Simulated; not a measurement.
DyAs (CsCl-type structure)

Method: PBE, scalar-relativistic; collinear spin; PAW, 420 eV, Γ-centred 10×10×10 mesh, 0.05 eV Gaussian smearing; PAW files: the program's generated set soft_2.

```
Dy As
1.0
     3.59245    0.00000    0.00000
     0.00000    3.59245    0.00000
     0.00000    0.00000    3.59245
Dy As
1 1
Direct
  0.00000 0.00000 0.00000
  0.50000 0.50000 0.50000
```

The start was a prototype's sites filled with these elements. The Crystallography Open Database lists the compound in space group Fm-3m (rock salt), so this is a trial structure.

Magnetic state: ferromagnetic, site spin moments Dy 4.65; As 0.05 μB.

The electronic state has lower symmetry than the lattice and leaves a non-hydrostatic stress of up to 0.8 GPa in this cell.

Path: Γ–X–M–Γ–R–X | R–M, with Γ = (0.000, 0.000, 0.000), X = (0.000, 0.500, 0.000), M = (0.500, 0.500, 0.000), R = (0.500, 0.500, 0.500) in reciprocal vectors of the calculation's cell.

Task: Is it a metal or an insulator, and if it has a gap, where are the band edges on this path?

Result: A metal: bands cross the Fermi level.

Levels between -4 and 4 eV from the Fermi level at the path's named points:
```tsv
point	spin	below E_F (eV)	above E_F (eV)
Γ	up	-3.62 -3.62 -3.51 -3.47 -3.16 -2.67 -2.67 -0.43 -0.36	0.45 0.47 0.47 2.93
Γ	down	-0.65 -0.65 -0.11 -0.07 -0.06 -0.04	0.47 0.47 0.98 0.98 1.03 1.49 3.23
X	up	-3.67 -3.58 -3.47 -3.41 -3.17 -2.65 -2.59 -0.77 -0.74	0.60
X	down	-0.56 -0.55 -0.37 -0.29 -0.10	0.41 0.64 0.87 1.04 1.11
M	up	-3.71 -3.71 -3.41 -3.41 -3.26 -2.94 -2.94 -2.48 -2.48 -0.55	1.53 2.49 2.49 2.90
M	down	-2.78 -2.78 -0.44 -0.34 -0.34 -0.11	0.66 0.66 0.95 1.17 1.87 2.96 2.96 3.38
R	up	-3.58 -3.58 -3.48 -3.42 -3.09 -2.62 -2.62	
R	down	-3.86 -3.86 -3.85 -0.32 -0.32	0.00 0.65 0.65 0.81 1.15
```

Formal charges Dy³⁺, As³⁻ leave Dy³⁺ with an open 4f⁹ shell. Nothing in this functional splits the part-filled shell enough, so f states lie at the Fermi level.

Without a U the open 4f shell is pinned at the Fermi level, an artefact: in the real crystal it splits into occupied and empty levels away from it, and its large orbital moment is missing here. Spin–orbit coupling, which matters for such heavy elements, is left out. The run wasn't fully tested for a lower electronic state. The order of the orbitals lowers the symmetry, along an axis that is one of several equivalent ones. Site moments are of spin, integrated over atomic spheres.

The state of the open shells isn't shown to be the lowest, and forces and pressures are less sure for it.

Timing: the run behind this (2 atoms in its input, 2 SCF iterations) needed 21 s (wall time) on 2 threads of Arm Neoverse V2, with a peak memory of 0.62 GiB. Launch command: `dft run input.yaml --threads 2 --pin off --max-ram 2662MiB --backend cpu --events-out ev --progress --plain --runs-dir out`. The host was shared with other jobs. The program was a development build.
